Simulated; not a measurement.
**Property card for BeCl2**

Computed with DFT PBE, scalar-relativistic, plane waves, PAW.

Plane waves to 420 eV, a k mesh through Γ of 4×4×4 on the computed 18-atom cell and Gaussian smearing (0.02 eV); no spin polarisation.

The structure is relaxed at this level of theory with its symmetry kept, and needn't be the ground state of this composition.

Space group Im-3m (No. 229), cubic, a = 11.124 Å. Be has 4 Cl at 2.04 Å; around Cl lie 2 Be at 2.04 Å.

```json
{
  "Volume per atom": "258.0 bohr³",
  "Formation energy from the elements' standard states (uncorrected)": "-1.312 eV/atom",
  "Kohn–Sham band gap": "5.67 eV",
  "Orbital (Löwdin) character of the top 1 eV of the valence band": "Cl 3p 99 %"
}
```

The cell was found from a structure generator's guess, not taken from experiment. Kohn–Sham gaps at this level usually fall short of measured ones.

Wall time of the runs with 18 atoms in the input, where recorded: PBE cell relaxation, 2 min; PBE single point, 4.2 min. They ran on one thread of Arm Neoverse V1. The times give a sense of scale, and aren't a controlled comparison. The hosts were shared, and the program was a development build.
